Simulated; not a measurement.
# SiRu, one cell by several methods

```yaml
crystal:
  lattice:
    - [0.00000, 2.44293, 2.44293]
    - [2.44293, 0.00000, 2.44293]
    - [2.44293, 2.44293, 0.00000]
  atoms:
    - { symbol: Ru, position: [0.00000, 0.00000, 0.00000] }
    - { symbol: Si, position: [0.51637, 0.51637, 0.48363] }
```

Atoms are numbered in the order listed.

The structure comes from a relaxation in the same program, started in the rocksalt type. Whether it is a known phase or the ground state wasn't checked. The listed cell was then made from it by scaling, straining or moving an atom.

Methods: DFT, PBE, PAW with the program's default frozen-core files, scalar-relativistic; DFT, PBE, all-electron PAW with datasets made for the crystal, scalar-relativistic; DFT, PBE, all-electron LAPW, scalar-relativistic.

For PAW: a Γ-centred 12×12×12 k mesh, Fermi–Dirac smearing of 0.08 eV, cutoff 420 eV, no spin polarisation. The crystal-made all-electron datasets (AE datasets) take a cutoff of 280 eV at this cell. LAPW targets a basis error of 1 meV/atom. The runs share mesh, smearing and spin set-up. Plane-wave (PAW) pressures include the program's estimate of the Pulay term.

Stress and pressure are positive in compression.

The change that made this cell: atom 2 (Si) moved by (0.0000, 0.0000, 0.0800) Å.

```
              quantity     PAW  AE datasets    LAPW
        pressure (GPa)    0.51         0.51    0.51
       stress xx (GPa)   -0.18        -0.18   -0.18
       stress zz (GPa)    1.89         1.89    1.89
force on Ru1, z (eV/Å)   0.393        0.393   0.393
force on Si2, z (eV/Å)  -0.393       -0.393  -0.393
```

Run times: 3 timed runs behind this (inputs of 2 atoms) took 6.4 to 60 s of wall time each, on one thread (processor not recorded). Launch command: `dft run input.yaml --threads 1 --pin off --max-ram 2048MiB --backend cpu --events-out ev --progress --plain --runs-dir out`. The program was a development build.
